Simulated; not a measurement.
EuF2 in the MoSi2-type structure

Method: PBE, scalar-relativistic; collinear spin; PAW, 420 eV, 14×14×14 k-mesh, Gaussian smearing of 0.05 eV; PAW files: the program's generated set soft_2.

```xyz
3
Lattice="-1.6978 1.6978 3.7284 1.6978 -1.6978 3.7284 1.6978 1.6978 -3.7284" Properties=species:S:1:pos:R:3 pbc="T T T"
Eu    0.0000    0.0000    0.0000
F     0.0000    0.0000    2.5429
F     0.0000    0.0000    4.9139
```

This is a trial structure; measured cells of the compound in the Crystallography Open Database are in space group Fm-3m.

Magnetic state: ferromagnetic, site spin moments Eu 6.72 μB.

The run above is the reference. The same cell was run again with other input settings; several of them aren't fit for production, so the rows show the settings' effect and aren't properties of the material.

| keys changed | outcome | ΔE (meV/atom) | P (GPa) | gap on the mesh (eV) | cell moment (μB) | largest force component (eV/Å) | SCF iterations | rough core-seconds | new warnings |
| --- | --- | --- | --- | --- | --- | --- | --- | --- | --- |
| none (reference) | converged | 0.0 | 0.0 | metal | 7.00 | 0.000 | – | – | – |
| kpoints.mp_grid.grid: [14, 14, 14] → [9, 9, 9]; crystal.symmetry: {"detect": false}; scf.algorithm: "density_mixing" | converged | 0.0 | 0.0 | metal | 7.00 | 0.001 | 12 | 100 | – |
| scf.initial_density.chi_scale: 0.1; hamiltonian.hubbard: {"sites": [{"species": "Eu", "l": "f", "u_eff": 5.0}], "double_counting": "fll"}; kpoints.mp_grid.shift: [0.5, 0.5, 0.5] | converged | – | 2.1 | 1.44 | 7.00 | 0.011 | 12 | 70 | – |
| hamiltonian.xc: "pbe" → "rpbe"; scf.mixing.algorithm: "msr1"; scf.mixing.beta: 0.3; scf.mixing.ndim: 8 | converged | – | 4.6 | metal | 7.00 | 0.032 | 12 | 40 | – |
| kpoints.mp_grid.grid: [14, 14, 14] → [11, 11, 11]; hamiltonian.pseudopotentials: {"kind": "paw", "source": "jth"} | converged | – | 0.1 | metal | 7.00 | 0.018 | 13 | 20 | cutoff below recommended; radial quadrature taken |
| scf.occupations.width: 0.05 → null; scf.occupations.method: "gaussian" → "tetrahedron_uncorrected" | converged | 0.2 | 0.0 | metal | 7.00 | 0.002 | 15 | 50 | band table not solved further |
| scf.n_extra_bands: 16 | converged | 0.0 | 0.0 | metal | 7.00 | 0.000 | 12 | 40 | – |
| scf.mixing.algorithm: "anderson"; scf.mixing.beta: 0.1 | converged | 0.0 | 0.0 | metal | 7.00 | 0.000 | 27 | 60 | – |

ΔE is the energy with the smearing extrapolated to zero. It is left out where the change alters the Hamiltonian or the spin treatment. The varied runs start from atomic densities (corrected by the program's trained start where that serves), with the default search for lower states unless a row changes it, while the reference went on from a saved state, so a magnet may end in another state whatever the setting.

Problem. What happens with these changes: hamiltonian.dispersion: "d3bjatm"; scf.lower_state_search: "off"; hamiltonian.hubbard: {"sites": [{"species": "Eu", "l": "f", "u_eff": 8.0}], "double_counting": "fll"}?

Solution. outcome converged, P (GPa) 0.9, gap on the mesh (eV) 2.74, cell moment (μB) 7.00, largest force component (eV/Å) 0.008, SCF iterations 12, rough core-seconds 50.

Other pseudopotential files need their own cutoff; where it is too low, pressure and moments show the cutoff and not the files.

In «hamiltonian.dispersion: "d3bjatm"; scf.lower_state_search: "off"; hamiltonian.hubbard: {"sites": [{"species": "Eu", "l": "f", "u_eff": 8.0}], "double_counting": "fll"}» the pressure rises though a dispersion correction pulls inward, so the other changes outweigh it.

1 further run (cut off, refused for memory, with changed atoms or starts, or in doubt) is left out.

Of the reference: Semilocal functionals without a Hubbard U often give a metal, as here, for f-electron compounds that are insulators. These numbers lack spin–orbit coupling. The run wasn't fully tested for a lower electronic state. Site moments are of spin, integrated over atomic spheres.

Hardware for the timed runs behind this: 2 threads of Arm Neoverse V2. The hosts were shared with other jobs. The program was a development build.
